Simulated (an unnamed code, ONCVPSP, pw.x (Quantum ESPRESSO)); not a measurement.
## From atom to crystal: ONCV potential for Al (Z = 13)

ONCVPSP 4.0.1.1 (patched build) input, shortened (lines: element, Z, core and valence counts, functional; n l f; lmax; l rc ep ncon nbas qcut; lloc lpopt rc5 dvloc0; l nproj debl; icmod fcfact rcfact), LDA (Perdew-Wang 92), scalar-relativistic:

```
  Al 13.00    3    2  -001012      upf
    1    0    2.00
    2    0    2.00
    2    1    6.00
    3    0    2.00
    3    1    1.00
    2
    0    1.90    0.00    4    9    3.90
    1    2.20    0.00    3    6    3.60
    2    2.25    0.10    4    7    4.90
    4    5    1.90    0.00
    0    2    2.00
    1    1    1.80
    2    3    0.30
    3    4.25    1.50
```

Atomic tests: cutoffs needed: 5.8 Ha and 7.8 Ha (the cutoffs (Ha) at which the residual kinetic energy of the hardest occupied pseudo-wave falls to 1 and 0.1 mHa per electron); ghost test: no bound ghost flagged; GHOST(+) flagged for d at 31.0 eV, s at 137.8 eV; largest excitation error: -33 meV (all-electron minus pseudo) for 3s1 3p0, out of 4 test configurations.

Crystal test: bcc Al in pw.x 7.5, no spin, 14³ k-points, Fermi–Dirac smearing 0.01 Ry, cutoffs 50/200 Ry. The lattice is a test structure that the element need not adopt, and mesh and smearing are coarse.

pw.x input:

```
&control
  calculation='scf', prefix='x', pseudo_dir='./', outdir='./tmp', tstress=.true., disk_io='none'
/
&system
  ibrav=0, nat=1, ntyp=1, ecutwfc=50, ecutrho=200, nbnd=8,
  occupations='smearing', smearing='fd', degauss=0.01
/
&electrons
  conv_thr=1e-09, mixing_beta=0.4, electron_maxstep=70
/
ATOMIC_SPECIES
Al 1.0 Al.UPF
CELL_PARAMETERS angstrom
  -1.59470909 1.59470909 1.59470909
  1.59470909 -1.59470909 1.59470909
  1.59470909 1.59470909 -1.59470909
ATOMIC_POSITIONS crystal
Al 0.0000 0.0000 0.0000
K_POINTS automatic
14 14 14 0 0 0
```

```bash
pw.x < Al.scf.in > Al.scf.out
```

Question: How does the run end?

Answer: It converges; the pressure is 0.28 GPa against 0.10 GPa from all-electron LAPW. The generator flags a localised state at positive energy (d at 31 eV). The log shows:

```
Message from routine setup:
     using ibrav=0 with symmetry is DISCOURAGED, use correct ibrav instead
     lattice parameter (alat)  =       5.2196  a.u.
     unit-cell volume          =     109.4715 (a.u.)^3
     number of electrons       =         3.00
     number of Kohn-Sham states=            8
     kinetic-energy cutoff     =      50.0000  Ry
     charge density cutoff     =     200.0000  Ry
     scf convergence threshold =      1.0E-09
     Exchange-correlation= SLA  PW   NOGX NOGC
     number of k points=   104  Fermi-Dirac smearing, width (Ry)=  0.0100
     iteration #  1     ecut=    50.00 Ry     beta= 0.40
     total energy              =      -4.82803197 Ry
     estimated scf accuracy    <       0.00547002 Ry
     iteration #  2     ecut=    50.00 Ry     beta= 0.40
     total energy              =      -4.82726863 Ry
     estimated scf accuracy    <       0.00171691 Ry
     iteration #  3     ecut=    50.00 Ry     beta= 0.40
     total energy              =      -4.82733915 Ry
     estimated scf accuracy    <       0.00000140 Ry
     iteration #  4     ecut=    50.00 Ry     beta= 0.40
     total energy              =      -4.82734101 Ry
     estimated scf accuracy    <          6.1E-09 Ry
     iteration #  5     ecut=    50.00 Ry     beta= 0.40
     the Fermi energy is     7.9181 ev
!    total energy              =      -4.82734101 Ry
     estimated scf accuracy    <          6.4E-10 Ry
     smearing contrib. (-TS)   =      -0.00171514 Ry
     The total energy is F=E-TS. E is the sum of the following terms:
     one-electron contribution =       2.98710577 Ry
     hartree contribution      =       0.00499072 Ry
     xc contribution           =      -2.38344130 Ry
     ewald contribution        =      -5.43428105 Ry
     convergence has been achieved in   5 iterations
          total   stress  (Ry/bohr**3)                   (kbar)     P=        2.83
     Message from routine punch:
     Nothing written, as per user request (disk_io='none')
```

One of the runs behind this, made with ONCVPSP, took 4.5 s (wall time) on one thread of Arm Neoverse N1. The command was `oncvpsp.x < Al.dat > Al.out`. The machine was shared with other jobs.
